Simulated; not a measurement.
A trial cell of BeZn₃Se₄, before relaxation:

```cif
data_structure
_symmetry_space_group_name_H-M 'P-43m'
_symmetry_Int_Tables_number 215
_cell_length_a 5.5990
_cell_length_b 5.5990
_cell_length_c 5.5990
_cell_angle_alpha 90.000
_cell_angle_beta 90.000
_cell_angle_gamma 90.000
_cell_volume 175.52
loop_
_atom_site_label
_atom_site_type_symbol
_atom_site_symmetry_multiplicity
_atom_site_Wyckoff_symbol
_atom_site_fract_x
_atom_site_fract_y
_atom_site_fract_z
_atom_site_occupancy
Be1 Be 1 a 0.00000 0.00000 0.00000 1
Zn1 Zn 3 d 0.50000 0.00000 0.00000 1
Se1 Se 4 e 0.23720 0.23720 0.23720 1
```

The calculation used an electronic-structure code, DFT PBE, scalar-relativistic, plane waves, PAW. Cutoff 420 eV, Gaussian smearing, Γ-centred meshes. Cell and atoms relax first on a coarse mesh, the cell is then made exact in the group found at 0.06 to 0.08 Å, and last on a converged mesh; the steps can't lower the symmetry of their start. No spin polarisation.

A guess keeps its type if space group and coordination stay and the shape of the cell changes little (axis ratios within about 15 %, angles within 6°); the volume may change.

**Question.** Will the relaxed cell still be of the starting type?

**Answer.** It keeps its type. The symmetry stays P-43m (No. 215). The volume per atom grows by 13.2 %, from 21.9 to 24.8 Å³. The shortest distance goes from 2.30 Å (Be–Se) to 2.35 Å (Be–Se). Counting neighbours within 15 % of an atom's shortest distance, the start has Be 4, Se 4, Zn 4 and the end Be 4, Se 4, Zn 4.

Formation energies are uncorrected and refer to the elements' standard structures at the same level.

**Question.** At what energy does it end?

**Answer.** −0.616 eV/atom.

The last run used a 6×6×6 mesh for its 8-atom cell and Gaussian smearing of 0.02 eV. The reference form of Se is held partly by dispersion forces, which this level lacks. Symmetry constrained the relaxation, so the result can be a saddle point. Another cell of the same search, in I-42m, lies 108 meV/atom lower, so this cell isn't the stable form at this level.

Timing: 3 of the runs behind this (PBE cell relaxation; inputs of 8 atoms) took 20 s to 4.1 min of wall time each, on one thread of Intel Xeon at 2.7 GHz. Launch command: `dft run input.yaml --threads 1 --pin off --max-ram 2560MiB --backend cpu --events-out ev --progress --plain --runs-dir out`. The hosts were shared, so the times are rough. The program was a development build.
